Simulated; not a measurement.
# CoN: the cost of one run

Computed with an electronic-structure code early development (run time, phonons, PBE, NC, unless a step's input says otherwise).

## 1. The structure to begin with

It takes space group Fm-3m (No. 225, cubic). Conventional cell: a = 4.200 Å, b = 4.200 Å, c = 4.200 Å, α = 90.00°, β = 90.00°, γ = 90.00°. Around Co (site symmetry m-3m) lie 6 N at 2.10 Å. N (site symmetry m-3m) is surrounded by 6 Co at 2.10 Å.

Structure file:

```cif
data_structure
_symmetry_space_group_name_H-M 'P 1'
_symmetry_Int_Tables_number 1
_cell_length_a 5.1439
_cell_length_b 5.1439
_cell_length_c 5.1439
_cell_angle_alpha 33.557
_cell_angle_beta 33.557
_cell_angle_gamma 33.557
_cell_volume 37.04
loop_
_atom_site_label
_atom_site_type_symbol
_atom_site_fract_x
_atom_site_fract_y
_atom_site_fract_z
_atom_site_occupancy
Co1 Co 0.00000 0.00000 0.00000 1
Co2 Co 0.50000 0.50000 0.50000 1
N1 N 0.25000 0.25000 0.25000 1
N2 N 0.75000 0.75000 0.75000 1
```

## 2. Running it

The input, input.yaml:

```yaml
crystal:
  lattice:
    - [4.2, 2.1, 2.1]
    - [2.1, 4.2, 2.1]
    - [2.1, 2.1, 4.2]
  atoms:
    - { symbol: Co, position: [0, 0, 0], spin: 2.8 }
    - { symbol: Co, position: [0.5, 0.5, 0.5], spin: -2.8 }
    - { symbol: "N", position: [0.25, 0.25, 0.25] }
    - { symbol: "N", position: [0.75, 0.75, 0.75] }
kpoints:
  mp_grid: { grid: [2, 2, 2], shift: [0, 0, 0] }
hamiltonian:
  xc: pbe
  dispersion: none
  pseudopotentials: { kind: nc }
magnetization:
  spin_polarized: true
scf:
  occupations: { method: fermi_dirac, width: "0.05 eV" }
output: {}
phonons:
  method: dfpt
```

The run is started by

```bash
$ dft run input --backend cuda --devices 0, --threads 5 --events-out ev
```

Q: Estimate wall time and peak memory on 1 × NVIDIA GB300 Max-Q with 5 threads of Arm Neoverse V2 (Grace), shared host.

About 6.8 s, with a peak of 2.7 GiB on the host and 3.8 GiB on a GPU.
